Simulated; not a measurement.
# ThSi2 (MoSi2 type): equation of state

An exercise on one series of results from a longer session: the logs are not shown, and one member is left open.

Method: DFT PBE, scalar-relativistic, plane waves, PAW.

1 further run of the same task is left out (it didn't finish).

## The structure to begin with

Symmetry: I4/mmm, No. 139, tetragonal system. The conventional cell has a = 3.449 Å, b = 3.449 Å, c = 10.316 Å, α = 90.00°, β = 90.00°, γ = 90.00°. Around Th (site symmetry 4/mmm) lie 10 Si at 3.05 to 3.23 Å and 4 Th at 3.45 Å. Si (site symmetry 4mm) has 4 Si at 2.61 Å and 5 Th at 3.05 to 3.23 Å as nearest neighbours.

Coordinates:

```
Th Si
1.0
    -1.72465    1.72465    5.15810
     1.72465   -1.72465    5.15810
     1.72465    1.72465   -5.15810
Th Si
1 2
Direct
  0.00000 0.00000 0.00000
  0.29531 0.29531 0.00000
  0.70469 0.70469 0.00000
```

An earlier run at PBE left this cell at 20.456 Å³/atom and 0.00 GPa (14×14×14 mesh).

Volume factors to run: 0.980, 1.020, 0.960, 1.040, 1.070, 1.100, 0.945.

The first run:

input.yaml

```yaml
crystal:
  lattice:
    - [-1.713072656, 1.713072656, 5.1234843923]
    - [1.713072656, -1.713072656, 5.1234843923]
    - [1.713072656, 1.713072656, -5.1234843923]
  atoms:
    - { symbol: Th, position: [0.0, 0.0, 0.0] }
    - { symbol: Si, position: [0.2953082382, 0.2953082382, 0.0] }
    - { symbol: Si, position: [0.7046917618, 0.7046917618, 0.0] }
basis:
  ecutwfc: 420
  ecutrho_ratio: 4
kpoints:
  mp_grid: { grid: [14, 14, 14] }
hamiltonian:
  xc: pbe
scf:
  occupations: { method: gaussian, width: 0.05 }
output:
  forces: true
  stress: true
  eigenvalues: true
relax:
  f_tol: 0.01
  max_steps: 40
  cell: { stress_tol: 0.1, fix: [volume] }
```

Launch:

```sh
dft run input.yaml --threads 2 --pin off --max-ram 3072MiB --backend cpu --events-out ev --progress --plain --runs-dir out
```

Among the steps run: Volume × 0.980; Scaling the volume by 1.020; Scaling the volume by 0.960; Scaling the volume by 1.040; Scaling the volume by 1.070; Volume × 1.100; At 0.945 of the relaxed volume.

One table of the session follows, with a row left open; its other results are not shown here.

It belongs to the step «Energy and pressure against volume». 

| volume (Å³/atom) | energy (meV/atom) | pressure (GPa) |
| --- | --- | --- |
| 19.331 | 20.10 | 6.07 |
| 19.638 | 10.33 | 4.22 |
| 20.047 | ? | ? |
| 20.456 | 0.00 | 0.00 |
| 20.866 | 2.34 | -1.76 |
| 21.275 | 8.86 | -3.34 |
| 21.888 | 25.76 | -5.48 |
| 22.502 | 50.32 | -7.31 |

Q: Estimate the row for volume (Å³/atom) = 20.047 from the others.

Worked estimate for «energy (meV/atom)». A straight line through the neighbours (19.638, 10.33) and (20.456, 0.00) gives 10.33 + (0.00 − 10.33) × (20.047 − 19.638) / (20.456 − 19.638) = 5.17; a parabola fitted to 4 rows on both sides gives 2.55.

The run gave: energy (meV/atom): 2.48; pressure (GPa): 2.00. In «energy (meV/atom)» the line misses by +2.69 and the parabola by +0.07.

Wall times with 3 atoms in the input, where recorded: PBE fixed-volume relaxation (7 runs), 29 to 41 s each; PBE single point, 46 s. They ran on 2 threads of Arm Neoverse V1. Each time covers all that its run computed. The hosts were shared with other jobs. The program was a development build.
